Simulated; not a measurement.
**Relaxation of CdSiP2**

Aim: in CdSiP2, a borrowed structure type, volume estimated, relax the atoms in a fixed cell, then read levels, charges and fields where it ends.

Computed, not measured: unnamed code, DFT, PBE, no spin polarisation, plane waves, PAW.

**1. The cell**

Symmetry: I-42d, No. 122, tetragonal system. The conventional cell has a = 5.748 Å, b = 5.748 Å, c = 10.783 Å, α = 90.00°, β = 90.00°, γ = 90.00°. Si (site symmetry -4) is surrounded by 4 P at 2.33 Å. Cd (site symmetry -4) has 4 P at 2.56 Å as nearest neighbours. P (site symmetry 2) is surrounded by 2 Si at 2.33 Å and 2 Cd at 2.56 Å.

Its coordinates follow in the input file.

The first density is read from a saved solution for the starting cell.

**2. The relaxation**

input.yaml

```yaml
crystal:
  lattice:
    - [0.0, 5.747743, 0.0]
    - [5.747743, 0.0, 0.0]
    - [2.873871, 2.873871, -5.391639]
  atoms:
    - { symbol: Si, position: [0.5, 0.5, 0.0] }
    - { symbol: Si, position: [0.25, 0.75, 0.5] }
    - { symbol: Cd, position: [0.0, 0.0, 0.0] }
    - { symbol: Cd, position: [0.75, 0.25, 0.5] }
    - { symbol: P, position: [0.375, 0.4089, 0.75] }
    - { symbol: P, position: [0.5911, 0.125, 0.25] }
    - { symbol: P, position: [0.875, 0.8411, 0.75] }
    - { symbol: P, position: [0.1589, 0.625, 0.25] }
  symmetry: { tolerance: 0.0003 }
kpoints:
  mp_grid: { grid: [5, 5, 5], shift: [0, 0, 0] }
magnetization:
  spin_polarized: false
scf:
  occupations: { method: fermi_dirac }
  lower_state_search: "off"
hamiltonian:
  pseudopotentials: { kind: paw }
  xc: pbe
basis:
  ecutwfc: 420
  fft_grid_basis: typed
relax:
  max_steps: 40
  f_tol: 0.03
output:
  forces: true
  stress: true
  eigenvalues: true
  bader: true
  populations: true
  elf: true
  write_potential: true
  volumetric_format: npy
  dos:
    e_range: [-12, 8]
    de: 0.05
    projected: { site_lists: { Cd: [Cd], P: [P], Si: [Si] } }
checkpoint:
  read: saved_state
```

Command:

```
$ dft run input.yaml --threads 2 --pin off --max-ram 3584MiB --backend cpu --events-out ev --progress --plain --runs-dir out
```

Log:

```text
Warning: output.stress: scf.convergence.dr2_threshold = 1e-7 eV (the SCF's general default) is looser than the 8e-10 eV advised for a printed stress (1e-10 eV for each atom of the cell: 8). What an SCF threshold leaves in a stress goes as its square root, and in the free energy as the threshold itself, and one threshold admits the most on a small cell: of the crystals measured, under no hybrid functional and no lock of the moments, on runs that ended without the residual-converged pass, on stresses that held no estimate of that error, the worst erred by over 100 MPa in a component at 1e-7 eV an atom and by under 5 at 1e-10. Every solve of this run answers to scf.convergence.dr2_threshold, and the tensor of one is reported: a single SCF on the reported geometry and on this run's grids (its basis.xc_grid and basis.ecutrho_ratio typed), with scf.convergence.dr2_threshold at 8e-10 eV or tighter, prints it and tightens no other solve. Else set scf.convergence.dr2_threshold to 8e-10 eV or tighter. The threshold is an SCF's pass mark: one that does not reach it within its budget of iterations ends unconverged, or closes short of it on a stop that the run arms, and scf.convergence.dr2_threshold's page says what that costs each kind of run
Warning: checkpoint.read: basis.xc_grid differs: saved 1, current 2 (points along each axis for each point of the dense box; where the key is left out runs that use forces, runs that use the stress, dielectric runs by a finite field, finite-displacement phonons, runs of phonons.displacement_patterns under a GGA or a meta-GGA, phonons by method: dfpt, dielectric runs by the response, runs on support functions, runs on PAW files under a meta-GGA or a hybrid on one, runs at kind: all_electron or under a hybrid on a GGA, runs under a text's formulas of a gradient, and runs on PAW files that evaluate rPW86 or Becke's exchange or LYP's correlation can take a finer level, which can go by the root key accuracy; a number is taken as typed: the saved number, typed, holds this deck to the state's level, where the deck is accepted there); the SCF iterates at this deck's level from the saved density; a trajectory continued from that state goes on on another energy surface; basis.xc_grid: 1, typed and accepted, keeps it on the saved one
Warning: RAYON_NUM_THREADS=2 ignored (pool sized by the plan → 2); use --threads N
Engine: dft, aarch64-unknown-linux-gnu
Pseudopotentials: kind: paw
Pseudopotential: Si, paw, valence charge 4, recommended cutoff 420 eV (normal), Si.paw
Pseudopotential: Cd, paw, valence charge 20, recommended cutoff 420 eV (normal), Cd.paw
Pseudopotential: P, paw, valence charge 5, recommended cutoff 420 eV (normal), P.paw
Functional definition: PBE
  parameter kappa = 0.804
  parameter beta = 0.06672455060314922
  exchange = pbe_x(kappa = kappa, mu = beta*pi^2/3)
  correlation = pbe_c(beta = beta)
Crystal: 8 atoms, lattice volume = 178.121 Å³
Basis set: ecut = 420 eV, 3531 PW (Γ), exchange–correlation on 80×80×96 points (8 copies of the dense FFT grid, shifted against one another)
Bands: 42, of which v1, the nominal top of the filled ones, is band 34 counted from 1 (33 counted from 0)
Symmetry: 8 space group operations
Space group: I-42d (ITA 122), of the structure as read, at distance tolerance 1.7e-3 Å
k-points: 18 of 125 (time reversal used)
Non-local potential: Si, projectors of the file, l = 0: 2, l = 1: 2, l = 2: 2
Non-local potential: Cd, projectors of the file, l = 0: 3, l = 1: 2, l = 2: 2, l = 3: 1
Non-local potential: P, projectors of the file, l = 0: 2, l = 1: 2, l = 2: 2
PAW form: soft (Blöchl's): semilocal exchange-correlation on the pseudo side does not see the compensation charge
PAW one-centre angular grid: Si, 110 points (default); XC on 64 Gauss nodes
PAW one-centre angular grid: Cd, 590 points (default); XC on 64 Gauss nodes
PAW one-centre angular grid: P, 110 points (default); XC on 64 Gauss nodes
Initial density: read from a saved state, or passed on in memory by an earlier SCF of this step, an earlier step, the calling program or the single point that the run made first
Initial wavefunctions: pseudopotential atomic-orbital guess
Functional: x = pbe(κ = 0.804, μ = 0.2195149727645171), c = pbe(β = 0.06672455060314922)
iter 1 solved again at ethr=8.82e-7 eV; its pass at ethr=3.10e-3 eV (dr2=6.00e-4 eV) is discarded
SCF iter   1: F=—  HF=-20804.917156 eV  |F-HF|=—  |Δ(HF+E_count)|=         —  Δρ=3.87e-4  dr2=2.83e-4  ethr=8.82e-7  ⟨swp⟩=3.0  Hψ=5526  notcnv=0
preconditioner: auto → Resta (q_TF=auto, 2.324 Å⁻¹)  ε∞=5.5  [insulator: Δε(μ)=1.413 eV  Ē_g=9.453 eV  σ=0.100 eV  W_gap=1.00  n_scr=34 (ndim 8)  ℏωp=20.1 eV  f_vac=0.002  D(μ)=0.00/eV (n_scr^D=0)  ε∞_Penn≈5.5]
SCF iter   2: F=—  HF=-20804.917252 eV  |F-HF|=—  |Δ(HF+E_count)|=   9.64e-5  Δρ=1.76e-4  dr2=5.86e-5  ethr=4.16e-7  ⟨swp⟩=2.8  Hψ=1429  notcnv=0
SCF iter   3: F=—  HF=-20804.917333 eV  |F-HF|=—  |Δ(HF+E_count)|=   8.13e-5  Δρ=6.62e-5  dr2=9.47e-6  ethr=8.61e-8  ⟨swp⟩=2.0  Hψ=1181  notcnv=0
SCF iter   4: F=—  HF=-20804.917346 eV  |F-HF|=—  |Δ(HF+E_count)|=   1.23e-5  Δρ=1.60e-5  dr2=6.31e-7  ethr=1.39e-8  ⟨swp⟩=2.0  Hψ=1241  notcnv=0
SCF iter   5: F=-20804.917347 eV  HF=-20804.917346 eV  |F-HF|=6.50e-8  |Δ(HF+E_count)|=   8.77e-7  Δρ=4.88e-6  dr2=6.10e-8  ethr=1.47e-10  ⟨swp⟩=13.7  Hψ=5709  notcnv=0
SCF 1 converged in 5 iterations: F = -20804.917347 eV  dr2 = 6.10e-8
relax step   1: F+E_penalty+E_count = -20804.91734650 eV  Δ(F+E_penalty+E_count) = +0.000e0 eV  max|allowed force component| = 7.060e-1 eV/Å  Δτ_max = 0.0000 Å  (5 SCF iters, accepted)
Initial density: handed on by an earlier stage of this run
Initial wavefunctions: those handed on with the density
iter 1 solved again at ethr=2.19e-5 eV; its pass at ethr=3.10e-3 eV (dr2=1.49e-2 eV) is discarded
SCF iter   1: F=—  HF=-20805.013795 eV  |F-HF|=—  |Δ(HF+E_count)|=         —  Δρ=2.97e-3  dr2=1.63e-2  ethr=2.19e-5  ⟨swp⟩=2.9  Hψ=3002  notcnv=0  defer=1
preconditioner: auto → Resta (q_TF=auto, 2.324 Å⁻¹)  ε∞=5.5  [insulator: Δε(μ)=1.529 eV  Ē_g=9.441 eV  σ=0.100 eV  W_gap=1.00  n_scr=34 (ndim 8)  ℏωp=20.1 eV  f_vac=0.002  D(μ)=0.00/eV (n_scr^D=0)  ε∞_Penn≈5.5]
SCF iter   2: F=—  HF=-20805.011599 eV  |F-HF|=—  |Δ(HF+E_count)|=   2.20e-3  Δρ=1.60e-3  dr2=4.12e-3  ethr=2.19e-5  ⟨swp⟩=1.4  Hψ=787  notcnv=0  defer=1
SCF iter   3: F=—  HF=-20805.011230 eV  |F-HF|=—  |Δ(HF+E_count)|=   3.69e-4  Δρ=2.74e-4  dr2=8.95e-5  ethr=6.06e-6  ⟨swp⟩=2.0  Hψ=945  notcnv=0  defer=1
SCF iter   4: F=-20805.011228 eV  HF=-20805.011228 eV  |F-HF|=4.23e-8  |Δ(HF+E_count)|=   1.62e-6  Δρ=8.55e-5  dr2=1.08e-5  ethr=4.58e-8  ⟨swp⟩=19.4  Hψ=8023  notcnv=0
SCF 2 converged in 4 iterations: F = -20805.011228 eV  dr2 = 1.08e-5
relax step   2: F+E_penalty+E_count = -20805.01122788 eV  Δ(F+E_penalty+E_count) = -9.388e-2 eV  max|allowed force component| = 1.340e-1 eV/Å  Δτ_max = 0.0559 Å  (4 SCF iters, dr2 threshold 3.12e-5 eV, accepted)
SCF iter   1: F=—  HF=-20805.014920 eV  |F-HF|=—  |Δ(HF+E_count)|=         —  Δρ=7.26e-4  dr2=9.91e-4  ethr=1.33e-5  ⟨swp⟩=3.0  Hψ=1840  notcnv=0  defer=1
preconditioner: auto → Resta (q_TF=auto, 2.324 Å⁻¹)  ε∞=5.5  [insulator: Δε(μ)=1.548 eV  Ē_g=9.447 eV  σ=0.100 eV  W_gap=1.00  n_scr=34 (ndim 8)  ℏωp=20.1 eV  f_vac=0.002  D(μ)=0.00/eV (n_scr^D=0)  ε∞_Penn≈5.5]
SCF iter   2: F=—  HF=-20805.014813 eV  |F-HF|=—  |Δ(HF+E_count)|=   1.07e-4  Δρ=4.01e-4  dr2=2.70e-4  ethr=1.46e-6  ⟨swp⟩=2.0  Hψ=1004  notcnv=0  defer=1
SCF iter   3: F=—  HF=-20805.014799 eV  |F-HF|=—  |Δ(HF+E_count)|=   1.43e-5  Δρ=5.85e-5  dr2=5.12e-6  ethr=3.97e-7  ⟨swp⟩=2.0  Hψ=954  notcnv=0  defer=1
SCF iter   4: F=—  HF=-20805.014799 eV  |F-HF|=—  |Δ(HF+E_count)|=   5.68e-7  Δρ=2.75e-5  dr2=1.30e-6  ethr=1.65e-9  ⟨swp⟩=15.0  Hψ=7195  notcnv=0
SCF iter   5: F=-20805.014800 eV  HF=-20805.014799 eV  |F-HF|=8.90e-8  |Δ(HF+E_count)|=   1.19e-7  Δρ=5.84e-6  dr2=9.58e-8  ethr=1.65e-9  ⟨swp⟩=10.7  Hψ=5431  notcnv=0
SCF 3 converged in 5 iterations: F = -20805.014800 eV  dr2 = 9.58e-8
relax step   3: F+E_penalty+E_count = -20805.01479952 eV  Δ(F+E_penalty+E_count) = -3.572e-3 eV  max|allowed force component| = 1.011e-3 eV/Å  Δτ_max = 0.0132 Å  (5 SCF iters, dr2 threshold 1.12e-6 eV, accepted)
iter 1 solved again at ethr=1.41e-10 eV; its pass at ethr=3.10e-3 eV (dr2=9.59e-8 eV) is discarded
SCF iter   1: F=—  HF=-20805.014799 eV  |F-HF|=—  |Δ(HF+E_count)|=         —  Δρ=5.85e-6  dr2=9.59e-8  ethr=1.41e-10  ⟨swp⟩=1.0  Hψ=1944  notcnv=0
preconditioner: auto → Resta (q_TF=auto, 2.324 Å⁻¹)  ε∞=5.5  [insulator: Δε(μ)=1.546 eV  Ē_g=9.450 eV  σ=0.100 eV  W_gap=1.00  n_scr=34 (ndim 8)  ℏωp=20.1 eV  f_vac=0.002  D(μ)=0.00/eV (n_scr^D=0)  ε∞_Penn≈5.5]
SCF iter   2: F=-20805.014800 eV  HF=-20805.014799 eV  |F-HF|=5.31e-8  |Δ(HF+E_count)|=   3.37e-7  Δρ=4.02e-6  dr2=4.74e-8  ethr=1.41e-10  ⟨swp⟩=8.8  Hψ=4355  notcnv=0
SCF 4 converged in 2 iterations: F = -20805.014800 eV  dr2 = 4.74e-8
relax step   4: F+E_penalty+E_count = -20805.01479953 eV  Δ(F+E_penalty+E_count) = -1.333e-8 eV  max|allowed force component| = 1.003e-3 eV/Å  Δτ_max = 0.0000 Å  (2 SCF iters, accepted)
SCF converged after 2 iterations
Free energy (F): -20805.014800 eV
Harris-Foulkes:  -20805.014799 eV  (|F-HF|=5.31e-8)
Internal energy: -20805.014721 eV  (E = F + TS)
E sigma→0 (E₀):  -20805.014760 eV
Entropy (-TS):   -0.000079 eV (-0.010 meV/atom)
Fermi energy:    7.728293 eV
--- Per-component energies (eV) ---
  E_band       = -1005.074493
  E_kinetic    = 1367.631060
  E_local      = -9051.847979  (includes V_loc(G=0)·N_el)
  E_nonlocal   = 250.404681
  E_hartree    = 4159.595534
  E_xc         = -708.967347
  E_vxc        = -778.673185  (∫ρ·V_xc dr)
  E_paw        = -11467.116000  (= ΣΔE_a)
  E_vpaw       = -1111.785768  (= ΣTr[D̂ρ^β])
  E_aug_tail   = 0.000051  (compensation charges beyond the density's cutoff)
  E_ewald      = -5354.714721
  E_smearing   = -0.000079  (= −TS)
  E_closure    = -0.000000  (closes the sum)
  Σ components = -20805.014800   (vs F -20805.014800, Δ=0.00e0)
--- Forces (eV/Å), atoms counted from 1 ---
  atom   1  Si    -0.00000000     0.00000000     0.00000000
  atom   2  Si    -0.00000000    -0.00000000     0.00000000
  atom   3  Cd    -0.00000000    -0.00000000     0.00000000
  atom   4  Cd    -0.00000000    -0.00000000     0.00000000
  atom   5  P      0.00100279     0.00000000    -0.00000000
  atom   6  P      0.00000000    -0.00100279     0.00000000
  atom   7  P     -0.00100279    -0.00000000     0.00000000
  atom   8  P     -0.00000000     0.00100279    -0.00000000
  max |Σ_I F_I| component: 1.21e-16 eV/Å
--- Stress (GPa, compression-positive) ---
       -1.692191      -0.000000      -0.000000
       -0.000000      -1.692191      -0.000000
       -0.000000      -0.000000      -2.294458
  P = ⅓ Tr σ = -1.8929 GPa (-18.929 kbar)
--- Band table (eV; the first three rows and the last of 18) ---
  k-point 0: bands = ["-94.9301", "-94.9300", "-56.0118", "-56.0113", "-55.9773", "-55.9773", "-55.9770", "-55.9770", "-5.4104", "-3.0704", "-3.0257", "-3.0257", "-1.5957", "-1.0463", "-0.9961", "-0.9961", "-0.9290", "-0.8375", "-0.7962", "-0.7880", "-0.5732", "-0.5587", "-0.5587", "1.4092", "2.8432", "2.8432", "3.1972", "3.3349", "4.1122", "5.1921", "5.1921", "6.7219", "6.7219", "6.9207", "8.4664", "8.5105", "9.0582", "10.1678", "10.1678", "10.6282", "11.1765", "11.8416"]
  k-point 1: bands = ["-94.9301", "-94.9300", "-56.0117", "-56.0113", "-55.9773", "-55.9773", "-55.9770", "-55.9770", "-5.2717", "-3.5117", "-3.0282", "-3.0282", "-1.4092", "-1.0497", "-0.9790", "-0.9790", "-0.8847", "-0.8785", "-0.8070", "-0.7843", "-0.6151", "-0.6151", "-0.3028", "1.2139", "3.0145", "3.0145", "3.1279", "3.4826", "4.5499", "5.3377", "5.3377", "5.9965", "6.3730", "6.3730", "8.7510", "9.3247", "9.4641", "9.8296", "10.0533", "10.0533", "10.7009", "11.4806"]
  k-point 2: bands = ["-94.9301", "-94.9300", "-56.0116", "-56.0115", "-55.9773", "-55.9773", "-55.9770", "-55.9770", "-4.8684", "-4.2445", "-3.0322", "-3.0322", "-1.2278", "-1.1000", "-0.9306", "-0.9306", "-0.9178", "-0.8709", "-0.8255", "-0.7937", "-0.7244", "-0.7244", "0.3202", "0.8330", "3.2130", "3.3696", "3.3696", "3.6520", "5.0410", "5.2057", "5.2712", "5.2712", "6.2360", "6.2360", "8.9992", "9.1122", "9.1122", "9.2260", "9.6106", "10.1359", "10.3975", "10.8918"]
  k-point 17: bands = ["-94.9301", "-94.9300", "-56.0116", "-56.0115", "-55.9772", "-55.9772", "-55.9771", "-55.9771", "-4.7081", "-4.1000", "-3.2192", "-3.1575", "-1.1123", "-1.0201", "-1.0140", "-0.9809", "-0.9128", "-0.8701", "-0.8499", "-0.8254", "-0.7382", "-0.7172", "0.1808", "0.7598", "2.3587", "2.9620", "3.2059", "3.9525", "4.9924", "5.4294", "5.6831", "5.7780", "6.4297", "6.5508", "9.0651", "9.1153", "9.6940", "10.1481", "10.6761", "10.8116", "11.0350", "11.7770"]
--- Relaxed structure (4 steps of the walk, 4 accepted, 0 SCFs on fresh bases) ---
  F+E_penalty+E_count = -20805.01479953 eV   max|allowed force component| = 1.003e-3 eV/Å
  atoms:
    - { symbol: Si, position: [0.49999999999999994, 0.49999999999999994, 1.3234889800848443e-23] }
    - { symbol: Si, position: [0.2499999999999999, 0.7499999999999999, 0.5] }
    - { symbol: Cd, position: [1.8863094937250532e-19, 1.3767201530367218e-19, -1.6129345819230155e-26] }
    - { symbol: Cd, position: [0.7499999999999999, 0.2499999999999999, 0.5] }
    - { symbol: P, position: [0.375, 0.42092779762240207, 0.75] }
    - { symbol: P, position: [0.5790722023775979, 0.12499999999999997, 0.25] }
    - { symbol: P, position: [0.8749999999999998, 0.8290722023775976, 0.7500000000000001] }
    - { symbol: P, position: [0.17092779762240212, 0.625, 0.24999999999999997] }
--- Löwdin populations: 8 sites ---
  site symbol       q [e]
     0     Si      3.6180
     1     Si      3.6180
     2     Cd     18.7863
     3     Cd     18.7863
     4      P      5.6184
     5      P      5.6184
     6      P      5.6184
     7      P      5.6184
  spilling = 0.010555 (of n_electrons = 68.000000)
--- Bader charges: 8 sites ---
  site symbol  charge [e]  shift [e]
     0     Si      1.7617     0.0268
     1     Si      1.7617     0.0268
     2     Cd      0.5944     0.0028
     3     Cd      0.5944     0.0028
     4      P     -1.1781     0.0148
     5      P     -1.1781     0.0148
     6      P     -1.1780     0.0148
     7      P     -1.1781     0.0148
  estimated error of the sums over rays = 3.4e-4 e
```

It took 71 s on 2 threads of Arm Neoverse V1, shared host; peak memory 0.47 GiB.

Relaxation path:

| step | energy from step 1 (eV/cell) | largest force component (eV/Å) |
| --- | --- | --- |
| 1 | 0.0000 | 0.7060 |
| 2 | -0.0939 | 0.1340 |
| 3 | -0.0975 | 0.0010 |
| 4 | -0.0975 | 0.0010 |

Step 1 is the start. Step 4 solves the same geometry again.

The largest move, 0.07 Å, is shared by several atoms, P7 among them.

**3. Total and projected density of states**

States per cell by energy window, from dos.tsv and pdos.tsv (tetrahedra; eV from the Fermi level):

| from | to | total | Cd s | Cd d | P s | P p | Si p |
| --- | --- | --- | --- | --- | --- | --- | --- |
| -5.0 | -4.5 | 2.72 | 0.28 | 0.05 | 0.08 | 1.52 | 0.73 |
| -4.5 | -4.0 | 2.38 | 0.26 | 0.04 | 0.05 | 1.37 | 0.61 |
| -4.0 | -3.5 | 2.05 | 0.21 | 0.03 | 0.05 | 1.23 | 0.48 |
| -3.5 | -3.0 | 1.74 | 0.05 | 0.05 | 0.14 | 1.18 | 0.25 |
| -3.0 | -2.5 | 2.42 | 0.05 | 0.06 | 0.17 | 1.71 | 0.29 |
| -2.5 | -2.0 | 1.86 | 0.04 | 0.04 | 0.09 | 1.44 | 0.16 |
| -2.0 | -1.5 | 2.63 | 0.04 | 0.06 | 0.10 | 2.12 | 0.14 |
| -1.5 | -1.0 | 2.92 | 0.02 | 0.08 | 0.04 | 2.52 | 0.09 |
| -1.0 | -0.5 | 0.08 | 0.00 | 0.00 | 0.00 | 0.07 | 0.00 |
| -0.5 | 0.0 | 0.00 | 0.00 | 0.00 | 0.00 | 0.00 | 0.00 |
| 0.0 | 0.5 | 0.00 | 0.00 | 0.00 | 0.00 | 0.00 | 0.00 |
| 0.5 | 1.0 | 0.02 | 0.00 | 0.00 | 0.00 | 0.00 | 0.01 |
| 1.0 | 1.5 | 2.06 | 0.11 | 0.01 | 0.24 | 0.54 | 0.51 |
| 1.5 | 2.0 | 2.71 | 0.20 | 0.01 | 0.28 | 0.81 | 0.56 |
| 2.0 | 2.5 | 2.80 | 0.38 | 0.01 | 0.30 | 0.59 | 0.80 |

On the mesh the valence top lies at -0.81 eV and the conduction bottom at 0.74 eV on this scale. The bands computed are complete only to about 3.2 eV above the Fermi level.

**4. Charges**

Gathered by element (positive charge: electrons given up): Löwdin charges also hold the electrons that the projection spills.

| element | atoms | Bader charge (e) | Bader volume (Å³) | Löwdin charge (e) |
| --- | --- | --- | --- | --- |
| Si | 2 | +1.76 | 11.1 | +0.38 |
| Cd | 2 | +0.59 | 22.1 | +1.21 |
| P | 4 | -1.18 | 27.9 | -0.62 |

Löwdin charges rest on a small set of atomic orbitals that misses 1.1 % of the electrons, so they need not add up to the cell's charge and can differ from Bader's even in sign.

**5. Real-space fields**

Maps in the plane spanned by a and b at height 0.500 along c (axes of the input's cell), one cell: a runs left to right (17 points from zero), b bottom to top (17 points), 90° apart. Inside the augmentation spheres the fields are the smooth ones.

Valence density. Ten steps from '0' (0.02 e/Å³) to '9' (25.00 e/Å³), finer at the low end (step k begins (100^(k/10) - 1)/99 of the way up):
```
11111111100000000
11111111000000000
11111111000000000
01110011100000000
01110111100000000
01111111100000000
01111111110000000
01111101110000000
11000000001111000
00000000001123211
00000000001466521
00000000012689741
00000000013699841
00000000012578631
00000000011244321
00000000011111111
00000011100000001
```

ELF. Ten even steps from '0' (0.02) to '9' (0.90):
```
66555777532101356
67865787420000245
57852366310000023
36625336410000001
25533257631000000
25774478754200000
36786667665410012
56765344566421123
66642112454211124
56531001332122213
34310000111355421
22100000112578631
11000001112589741
10000012322467531
21000135531234312
43101246652111124
54323466653111246
```

Atoms within 0.2 Å of the plane, in fractions of a and b: Si at (0.25, 0.75), Cd at (0.75, 0.25).

Scans along the contacts give these minima of the density:

| contact | length (Å) | minimum at (fraction) | density (e/Å³) | ELF |
| --- | --- | --- | --- | --- |
| Si1–P5 | 2.293 | none clear | – | – |

```
fraction  Si1–P5
     0.2   0.289
     0.3     0.5
     0.4   0.593
     0.5   0.644
     0.6   0.759
     0.7   0.824
     0.8   0.549
```

(Smooth valence density in e/Å³ at fractions of each contact.)

**6. Summary of results**

| quantity | value |
| --- | --- |
| moves | 2 |
| energy gained | 12.2 meV/atom |
| largest move | 0.07 Å (P) |
| space group (0.01 Å), before / after | I-42d / I-42d |
| pressure left in the fixed cell | -1.9 GPa |
| gap (mesh) | 1.55 eV, direct |
| Bader charges | Si +1.76, Cd +0.59, P -1.18 e |

What this shows: In the fixed cell the largest move of an atom is 0.07 Å; the energy fell by 12.2 meV per atom. With 8 symmetry operations imposed, the end may be a saddle point towards distortions that break them. The levels show a gap of 1.55 eV, direct at the points sampled; within 0.7 eV of the edges the states project mainly on P p (86 %) below and P p (26 %), Si p (25 %) and Si s (13 %) above. Gaps from semilocal functionals tend to lie below the measured ones. Si loses most charge (+1.76 e on average) and P gains most (-1.18 e).

Limits of this run: the SCF threshold is loose for a stress.
